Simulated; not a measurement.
# Zn2SeS: a single-point run

Aim: a sound single-point run of Zn2SeS. The structure is shown as the input types it. The cell is built on a prototype (ordering on rocksalt) and needn't be the phase found in nature.

Program: an electronic-structure code. Level of theory: density functional or hybrid calculation with the settings of its input, plane waves (as first typed). These are calculated values, not measurements.

2 further runs of the same task are left out: 2 for a known fault of the program.

### Step 1. The system as given

Symmetry: R-3m, No. 166, trigonal system. The conventional cell has a = 3.666 Å, b = 3.666 Å, c = 18.022 Å, α = 90.00°, β = 90.00°, γ = 120.00°. S (site symmetry -3m) has 6 Zn at 2.56 Å as nearest neighbours. Around Se (site symmetry -3m) lie 6 Zn at 2.63 Å. Zn (site symmetry 3m) has 3 S at 2.56 Å and 3 Se at 2.63 Å as nearest neighbours.

Coordinates:

```
S Se Zn
1.0
     1.83324    1.05842    6.00736
    -1.83324    1.05842    6.00736
     0.00000   -2.11684    6.00736
S Se Zn
1 1 2
Direct
  0.00000 0.00000 0.00000
  0.50000 0.50000 0.50000
  0.25365 0.25365 0.25365
  0.74635 0.74635 0.74635
```

### Step 2. Input and run

input.yaml reads:

```yaml
crystal:
  lattice:
    - [1.8332407586, 1.0584220455, 6.0073609933]
    - [-1.8332407586, 1.0584220455, 6.0073609933]
    - [0.0, -2.116844091, 6.0073609933]
  atoms:
    - { symbol: S, position: [1.0, 0.0, 0.0] }
    - { symbol: Se, position: [0.5, 0.5, 0.5] }
    - { symbol: Zn, position: [0.2536465888, 0.2536465888, 0.2536465888] }
    - { symbol: Zn, position: [0.7463534112, 0.7463534112, 0.7463534112] }
kpoints:
  mp_grid: { grid: [6, 6, 6] }
hamiltonian:
  xc: pbe
scf:
  occupations: { method: fermi_dirac, width: 0.02 }
  n_extra_bands: 5
  max_iter: 84
output:
  forces: true
  stress: true
  eigenvalues: true
basis:
  ecutwfc: 160
```

Run with:

```
$ dft run input.yaml --threads 4 --pin off --max-ram 3686MiB --backend cpu --events-out ev --progress --plain --runs-dir out
```

What happens when this is run?

The program finished normally, with warnings (cutoff below recommended). Its log warns: «basis.ecutwfc = 160 eV is below the records' recommended 420 eV ...»

The suspect setting: basis.ecutwfc is 160. With so few plane waves the basis is incomplete by a wide margin. The potentials' recommended cutoff is 420 eV.

The test: delete basis.ecutwfc (the default then holds).

Of two timed runs behind this (inputs of 4 atoms), the shorter needed 0.65 s of wall time and the longer 1.8 s, on 4 threads (processor not recorded). Of these: PBE single point, 1.8 s. The program was a development build.
